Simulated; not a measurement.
All numbers below come from an electronic-structure code, DFT PBE, scalar-relativistic, plane waves, PAW. Cutoff 420 eV, Γ-centred meshes of about 0.25 Å⁻¹ or finer for metals and 0.3 Å⁻¹ for insulators (2π included), Gaussian smearing. No spin polarisation.

Temperature and zero-point effects are left out.

Compare these two cells of Mg3CdS2, each relaxed at this level.

A.

```cif
data_structure
_symmetry_space_group_name_H-M 'P-3m1'
_symmetry_Int_Tables_number 164
_cell_length_a 3.6259
_cell_length_b 3.6259
_cell_length_c 10.7660
_cell_angle_alpha 90.000
_cell_angle_beta 90.000
_cell_angle_gamma 120.000
_cell_volume 122.58
loop_
_atom_site_label
_atom_site_type_symbol
_atom_site_symmetry_multiplicity
_atom_site_Wyckoff_symbol
_atom_site_fract_x
_atom_site_fract_y
_atom_site_fract_z
_atom_site_occupancy
Mg1 Mg 1 b 0.00000 0.00000 0.50000 1
Mg2 Mg 2 d 0.33333 0.66667 0.21570 1
Cd1 Cd 1 a 0.00000 0.00000 0.00000 1
S1 S 2 d 0.33333 0.66667 0.64203 1
```

B.

```cif
data_structure
_symmetry_space_group_name_H-M 'P3m1'
_symmetry_Int_Tables_number 156
_cell_length_a 3.6451
_cell_length_b 3.6451
_cell_length_c 11.2175
_cell_angle_alpha 90.000
_cell_angle_beta 90.000
_cell_angle_gamma 120.000
_cell_volume 129.07
loop_
_atom_site_label
_atom_site_type_symbol
_atom_site_symmetry_multiplicity
_atom_site_Wyckoff_symbol
_atom_site_fract_x
_atom_site_fract_y
_atom_site_fract_z
_atom_site_occupancy
Mg1 Mg 1 c 0.66667 0.33333 0.61625 1
Mg2 Mg 1 b 0.33333 0.66667 0.34217 1
Mg3 Mg 1 a 0.00000 0.00000 0.07097 1
Cd1 Cd 1 a 0.00000 0.00000 0.82249 1
S1 S 1 a 0.00000 0.00000 0.47465 1
S2 S 1 c 0.66667 0.33333 0.20207 1
```

Question: Which would you expect to be lower, and how large is the difference?

Answer: A is lower, by 59 meV/atom. A has space group P-3m1 (No. 164), 20.4 Å³/atom and no gap on its mesh; B has space group P3m1 (No. 156), 21.5 Å³/atom and no gap. Counting S atoms around Cd and Mg (those within 1.25 times the shortest such distance or 1.15 times the sum of covalent radii, 1.27 where that leaves under three; a plus sign parts nearer from farther groups; the shortest distance is added where it exceeds 1.18 times the sum of covalent radii; a slash parts the counts of unlike sites), A has Mg 3/6, Cd 6 from 4.4 Å and B has Mg 3/6, Cd 1+3 from 3.9 Å. The denser one is the lower, and pressure would at first widen the difference. In A, Mg on a site of symmetry -3m is surrounded by 6 S at 2.59 Å and 12 Mg at 3.63–3.71 Å; around Cd lie 6 Mg at 3.13 Å and 6 Cd at 3.63 Å; S has 6 Mg at 2.59 Å; 1 more site not described. In B, Mg on its first site is surrounded by 3 S at 2.64 Å, 3 Cd at 3.13 Å and 9 Mg at 3.65–3.73 Å; Cd has 1 Mg at 2.79 Å and 3 Mg at 3.13 Å; S on its first site has 6 Mg at 2.58–2.64 Å; 3 more sites not described. Both come from trial cells of a structure search.

The zero gap of P3m1 may come from the functional, which often closes small gaps, or the cell may be a true semimetal. With atoms moved at random, B (by 41 meV/atom) fell into a lower structure and A came back.

Wall times, where recorded: PBE cell relaxation (2 runs, 6 atoms), 31 to 68 s each on one thread; PBE phonon run, 3.8 min on 3 threads. They ran on Intel Xeon 6975P-C (Granite Rapids). Launch command of the longest: `dft run input.yaml --threads 3 --pin off --max-ram 7680MiB --backend cpu --events-out ev --progress --plain --runs-dir out`. Each time covers all that its run computed. The hosts were shared with other jobs. The program was a development build.
